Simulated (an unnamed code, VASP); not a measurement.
**Two plane-wave programs on ZnSe**

The input INCAR:

```
SYSTEM = ZnSe
PREC = Accurate
ENCUT = 520
EDIFF = 1E-6
ISMEAR = 0
SIGMA = 0.01
LREAL = .FALSE.
LASPH = .TRUE.
NELM = 100
ALGO = Fast
ISIF = 2
LWAVE = .FALSE.
LCHARG = .FALSE.
GGA = CA
NBANDS = 16
```

The input KPOINTS:

```
Automatic mesh
0
G
  9 9 9
  0 0 0
```

Contents of POSCAR:

```
ZnSe
1.0
    0.0460705720      2.8164092904      2.8164092904
    2.8164092904      0.0460705720      2.8164092904
    2.8164092904      2.8164092904      0.0460705720
Zn Se
1 1
Direct
    0.0014031919      0.0014031919      0.0014031919
    0.2485968081      0.2485968081      0.2485968081
```

Input for the unnamed code:

```yaml
crystal:
  lattice:
    - [0.046070572, 2.8164092904, 2.8164092904]
    - [2.8164092904, 0.046070572, 2.8164092904]
    - [2.8164092904, 2.8164092904, 0.046070572]
  atoms:
    - { symbol: Zn, position: [0.0014031919, 0.0014031919, 0.0014031919] }
    - { symbol: Se, position: [0.2485968081, 0.2485968081, 0.2485968081] }
basis:
  ecutwfc: 420
kpoints:
  mp_grid: { grid: [9, 9, 9] }
  band_path:
    path:
      - [0.0, 0.0, 0.0]
      - [0.0, 0.0, 0.0]
      - [0.5, 0.5, 0.0]
      - [0.0, 0.5, 0.5]
      - [0.5, 0.5, 0.5]
      - [0.0, 0.0, 0.5]
      - [0.0062618714, 0.0062618714, 0.0062618714]
      - [-0.0062618714, -0.0062618714, -0.0062618714]
      - [0.0062618714, 0.0062618714, 0.0062618714]
      - [-0.0062618714, -0.0062618714, -0.0062618714]
    npoints: 1
hamiltonian:
  xc: lda
scf:
  occupations: { method: fixed }
  n_extra_bands: 5
output:
  forces: true
  stress: true
  eigenvalues: true
```

Alike in both runs: task single point; functional LDA; k mesh 9 × 9 × 9; no spin polarisation.

```csv
,VASP,unnamed code
version,VASP 6.6.1,unnamed code
potentials or method,"VASP PAW LDA potentials, release 64 (Zn, Se)","scalar-relativistic, plane waves, PAW"
plane-wave cutoff (eV),520,420
occupations,"gaussian, width 0.01 eV",fixed
valence electrons in the cell,18,28
```

```csv
,VASP,unnamed code,unnamed code less VASP
gap on the k mesh at the Fermi level (eV),1.18,1.15,-0.039
least direct gap on the mesh (eV),1.18,1.15,-0.039
pressure (GPa),-0.3,-0.7,-0.39
largest component of the traceless stress (GPa),0.72,0.71,-0.004
```

The two sets of potentials don't hold the same shells in valence.

LDA gaps usually lie below the measured ones, often by a third to a half.

How long it took:

|  | unnamed code | VASP |
| --- | --- | --- |
| wall time | 1.6 s | not given |
| run on | 4 threads | 1 core |
| processor | Intel Xeon Platinum 8488C (Sapphire Rapids) | Intel Xeon 6975P-C (Granite Rapids) |
| launch command | `dft run input.yaml --threads 4 --pin off --max-ram 8192MiB --backend cpu --events-out ev --progress --plain --runs-dir out` | `mpirun -np 1 vasp_std > vasp.out` |

Each run was timed once on a host shared with other jobs, which can slow it. A time includes anything else that the run computed. The unnamed code was a development build. These times show the scale of the cost.
